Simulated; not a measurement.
Elements on the sites of an ideal fcc lattice, at a guessed lattice constant:

```
Cu Ru Ir Pt
1.0
    -5.73538    3.82358    1.91179
     5.73538    3.82358   -1.91179
    -1.91179   -3.82358   -5.73538
Cu Ru Ir Pt
5 5 5 5
Direct
  0.15000 0.05000 0.70000
  0.25000 0.75000 0.50000
  0.65000 0.55000 0.70000
  0.30000 0.10000 0.40000
  0.00000 0.00000 0.00000
  0.05000 0.35000 0.90000
  0.10000 0.70000 0.80000
  0.55000 0.85000 0.90000
  0.75000 0.25000 0.50000
  0.95000 0.65000 0.10000
  0.60000 0.20000 0.80000
  0.35000 0.45000 0.30000
  0.45000 0.15000 0.10000
  0.50000 0.50000 0.00000
  0.90000 0.30000 0.20000
  0.20000 0.40000 0.60000
  0.70000 0.90000 0.60000
  0.40000 0.80000 0.20000
  0.80000 0.60000 0.40000
  0.85000 0.95000 0.30000
```

Cell and atoms were relaxed without symmetry on coarser meshes and computed once more. Computed with DFT PBE, scalar-relativistic, plane waves, PAW.

Plane waves to 420 eV, a k mesh through Γ of 6×6×6 on the computed 20-atom cell and Gaussian smearing (0.10 eV); no spin polarisation.

The relaxation ran on 2×2×2 (shifted) k points with a smearing of 0.1 eV, from sites shaken by 0.02 Å.

Question: What does the relaxation give?

Answer: A volume of 14.13 Å³/atom and no gap on the mesh. It lies 0.06 eV/atom above the elements' standard states (static lattices, no corrections for gases). The atoms leave their sites by 0.06 Å (root mean square) and 0.10 Å at most, and the cell stretches by up to 0.8 % at fixed volume.

```
CELL_PARAMETERS angstrom
-5.71903 3.85028 1.92287
5.74237 3.88496 -1.92221
-1.91192 -3.87395 -5.73801
ATOMIC_POSITIONS crystal
Cu 0.15123 0.04976 0.69824
Cu 0.25074 0.76303 0.50426
Cu 0.64752 0.54896 0.70076
Cu 0.30509 0.10652 0.40427
Cu 0.00257 0.99163 0.99925
Ru 0.04369 0.35503 0.90090
Ru 0.10157 0.69018 0.80753
Ru 0.54357 0.85620 0.90262
Ru 0.75475 0.25461 0.50947
Ru 0.94163 0.63765 0.09299
Ir 0.60773 0.20505 0.80656
Ir 0.34390 0.44079 0.28891
Ir 0.44420 0.14749 0.09319
Ir 0.50309 0.49977 0.99968
Ir 0.90900 0.29842 0.19315
Pt 0.20017 0.40264 0.59776
Pt 0.70051 0.89783 0.60821
Pt 0.39264 0.80147 0.20356
Pt 0.80792 0.59777 0.40916
Pt 0.85149 0.94718 0.29383
```

The final mesh leaves forces up to 0.29 eV/Å and stresses up to 1.7 GPa: the relaxation ran on a coarser mesh, so the cell's shape, its bonds and its energy belong partly to that mesh.

Spin-orbit coupling is left out, which matters for the bands of heavy elements.

Cost: 2 runs of about 29 core-minutes in all (earlier runs that led there not counted), on Arm Neoverse V2 (shared hosts).